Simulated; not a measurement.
All numbers below come from an electronic-structure code, DFT PBE, scalar-relativistic, plane waves, PAW. All cells share a 420 eV cutoff and Γ-centred k meshes spaced about 0.3 Å⁻¹ or finer (0.25 for metals, 2π included). No spin polarisation.

Relaxed structures of Sn₂HBr₃, with energies over the first row. Coordination counts Br or H atoms around Sn (for each partner element, those within 1.25 times its shortest distance or 1.15 times the sum of covalent radii, where it is the nearest in units of that sum or under 1.3; a plus sign parts groups by distance over the sum of covalent radii; a slash parts the counts of unlike sites).

```csv
#,form,sites,V (Å³/atom),coordination,ΔE (meV/atom)
1,Pm,"Sn 1b, 1a; H 1b; Br 1b, 1a, 1a",35.9,Sn 3/5,0
2,P2_1/m,"Sn 2e, 2e; H 2e; Br 2e, 2e, 2e",31.4,Sn 1+3/5+2,12
3,P3m1,"Sn 1b, 1b; H 1a; Br 1c, 1c, 1a",32.0,Sn 3/6,90
```

A further structure, relaxed alike:

```cif
data_structure
_symmetry_space_group_name_H-M 'Amm2'
_symmetry_Int_Tables_number 38
_cell_length_a 4.6930
_cell_length_b 3.7640
_cell_length_c 20.0577
_cell_angle_alpha 90.000
_cell_angle_beta 90.000
_cell_angle_gamma 90.000
_cell_volume 354.31
loop_
_atom_site_label
_atom_site_type_symbol
_atom_site_symmetry_multiplicity
_atom_site_Wyckoff_symbol
_atom_site_fract_x
_atom_site_fract_y
_atom_site_fract_z
_atom_site_occupancy
Sn1 Sn 2 a 0.00000 0.50000 0.35685 1
Sn2 Sn 2 b 0.50000 0.00000 0.11842 1
H1 H 2 a 0.00000 0.00000 0.30874 1
Br1 Br 2 b 0.50000 0.50000 0.22685 1
Br2 Br 2 a 0.00000 0.50000 0.07758 1
Br3 Br 2 b 0.50000 0.00000 0.41176 1
```

**Question.** Where does it fall in the ranking, and at what energy?

**Answer.** It is the highest, 132 meV/atom above row 1, with space group Amm2 (No. 38) and 29.5 Å³/atom. The shortest distance is 2.11 Å (Sn–H) in this cell and 1.92 Å (Sn–H) in row 1. Around Sn on its first site lie 2 H at 2.11 Å, 4 Br at 3.20 Å and 2 Br at 3.51 Å; Sn on its second site has 2 Br at 2.88 Å and 4 Br at 3.12 Å; H is surrounded by 2 Sn at 2.11 Å and 2 Br at 3.13 Å; Br on its first site has 2 Sn at 2.88 Å; 2 more sites not described.

No dispersion correction is applied, so the spacing and binding between layers, chains or molecules are poorly described (Pm, P2_1/m, P3m1, Amm2), and this can change margins and order among such cells. With hydrogen, zero-point motion can shift such differences by 10 meV/atom or more. Row 1 has imaginary phonons (to 60i cm⁻¹), so it is a saddle point at this level. Other cells relaxed within their symmetry can be saddle points.

Wall times, where recorded: PBE cell relaxation (4 runs, 6 to 12 atoms), 2.5 to 21 min each on one thread; PBE phonon run, 28 min on 3 threads. They ran on Intel Xeon at 2.5 GHz (Skylake/Cascade Lake). Launch command of the longest: `dft run input.yaml --threads 3 --pin off --max-ram 7680MiB --backend cpu --events-out ev --progress --plain --runs-dir out`. The times give a sense of scale, and aren't a controlled comparison. The hosts were shared with other jobs. The program was a development build.
